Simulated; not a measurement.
Free-standing sheet of LuSI, relaxed with PBE+D3(BJ):

```
Lu S I
1.0
     3.90626    0.00000    0.00000
    -1.95313    3.38292    0.00000
     0.00000    0.00000   32.00000
Lu S I
1 1 1
Direct
  0.00000 0.00000 0.50944
  0.33333 0.66667 0.54979
  0.33333 0.66667 0.44076
```

All runs: unnamed code, plane waves and PAW. First level: PBE+D3(BJ), scalar-relativistic. Settings: cutoff 420 eV, Γ-centred mesh 9×9×1 on the computed 3-atom cell, Gaussian smearing of 0.02 eV; no spin polarisation. The sheet is isolated along c (Coulomb cut-off).

```
Band gap on the sampled k points                  : 2.43 eV
Least direct gap                                  : 2.78 eV
Ionisation potential from the Kohn-Sham band edge : 6.97 eV (top face), 5.99 eV (bottom face)
Electron affinity from the Kohn-Sham band edge    : 4.55 eV (top face), 3.56 eV (bottom face)
```

Q: What does PBE+D3(BJ) with spin-orbit coupling give at the same atoms (9×9×1 mesh, 420 eV)?

A: Band gap on the sampled k points 2.10 eV; least direct gap 2.67 eV; ionisation potential from the Kohn-Sham band edge 6.65 eV (top face), 5.64 eV (bottom face); electron affinity from the Kohn-Sham band edge 4.56 eV (top face), 3.55 eV (bottom face).

The sheet is a generated trial structure of the 1H type, which may not exist.

Spin-orbit coupling narrows the gap by 0.33 eV: against the vacuum the valence top moves by +0.32 eV and the conduction bottom by -0.01 eV.

Wall-clock times with 3 atoms in the input: PBE+D3(BJ) single point, 55 s; PBE+D3(BJ) single point with spin-orbit coupling, 2.9 min. They ran on 2 threads of Arm Neoverse V1. Launch command: `dft run input.yaml --threads 2 --pin off --max-ram 5632MiB --backend cpu --events-out ev --progress --plain --runs-dir out`. The times give a sense of scale, and aren't a controlled comparison. The hosts were shared, and the program was a development build.
